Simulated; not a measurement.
**YHf₂Ge₃: competing structures**

All numbers below come from an electronic-structure code, DFT PBE, scalar-relativistic, plane waves, PAW. Settings: cutoff 420 eV, Γ-centred meshes spaced at most about 0.3 Å⁻¹, and about 0.25 Å⁻¹ or finer for metals (2π included), Gaussian smearing. No spin polarisation.

The zero of energy is the elements' standard structures at the same level; no fitted shifts are applied.

These are static total energies at zero pressure. The comparison covers the computed candidates alone. Spin–orbit coupling, which can matter for Hf, is left out.

Invented guesses were relaxed alike, and ends that match in structure were merged. ΔE counts from the first row. Coordination counts Ge atoms around Hf and Y (those within 1.25 times the shortest such distance or 1.15 times the sum of covalent radii, 1.27 where that leaves under three; a plus sign parts nearer from farther groups; the shortest distance is added where it exceeds 1.18 times the sum of covalent radii). The ends were matched against large subsets of the Crystallography Open Database and the Materials Project, so a missing match doesn't prove that a structure is unreported.

| # | reached from | type and space group | atoms | Å³/atom | coordination | ΔE (meV/atom) | gap on mesh (eV) | in databases |
| --- | --- | --- | --- | --- | --- | --- | --- | --- |
| 1 | TbB2Ru3 type (P6/mmm) | P6/mmm (No. 191) | 6 | 21.5 | Y 12, Hf 6 | 0 | 0.00 | no match |
| 2 | CeGa2Cu3 type (Cmmm) | Cmmm (No. 65) | 6 | 21.6 | Y 2+4, Hf 6 | 41 | 0.00 | no match |
| 3 | random cell | P4/mmm (No. 123) | 6 | 41.8 | Y 2, Hf 2+4 | 1551 | 0.00 | no match |
| 4 | random cell | P6/mmm (No. 191) | 6 | 32.3 | Y 2+12 from 5.6 Å, Hf 1+6 | 1785 | 0.00 | no match |

The lowest: Space group P6/mmm (No. 191), hexagonal, a = 5.827 Å, c = 4.378 Å. Y has 6 Hf at 3.36 Å and 12 Ge at 3.64 Å; Hf has 6 Ge at 2.76 Å, 3 Hf at 3.36 Å and 3 Y at 3.36 Å; Ge has 4 Hf at 2.76 Å, 4 Ge at 2.91 Å and 4 Y at 3.64 Å. Its energy over the elements is −0.38 eV/atom. A negative formation energy is needed for stability but isn't enough: competing phases decide. An observed structure of this formula, if there is one, may be missing.

```cif
data_structure
_symmetry_space_group_name_H-M 'P6/mmm'
_symmetry_Int_Tables_number 191
_cell_length_a 5.8271
_cell_length_b 5.8271
_cell_length_c 4.3779
_cell_angle_alpha 90.000
_cell_angle_beta 90.000
_cell_angle_gamma 120.000
_cell_volume 128.74
loop_
_atom_site_label
_atom_site_type_symbol
_atom_site_symmetry_multiplicity
_atom_site_Wyckoff_symbol
_atom_site_fract_x
_atom_site_fract_y
_atom_site_fract_z
_atom_site_occupancy
Y1 Y 1 a 0.00000 0.00000 0.00000 1
Hf1 Hf 2 c 0.33333 0.66667 0.00000 1
Ge1 Ge 3 g 0.50000 0.00000 0.50000 1
```

The second: Space group Cmmm (No. 65), orthorhombic, a = 6.027 Å, b = 9.538 Å, c = 4.502 Å. Around Y lie 2 Ge at 3.00 Å, 4 Ge at 3.49 Å and 8 Hf at 3.61 Å; Hf is surrounded by 6 Ge at 2.78–2.82 Å, 2 Hf at 3.01 Å and 4 Y at 3.61 Å; Ge on a site of symmetry m2m has 4 Hf at 2.78 Å, 2 Ge at 2.86 Å, 1 Y at 3.00 Å, 2 Ge at 3.26 Å, 2 Y at 3.49 Å and 1 Ge at 3.54 Å; around Ge on a site of symmetry mmm lie 4 Hf at 2.82 Å and 4 Ge at 2.86 Å. Counting Ge atoms around Hf and Y, the first has Y 12, Hf 6 and the second has Y 2+4, Hf 6. Cells relaxed within their symmetry can be saddle points. Some types were kept out of the candidates beforehand, so the set may lack a known form.
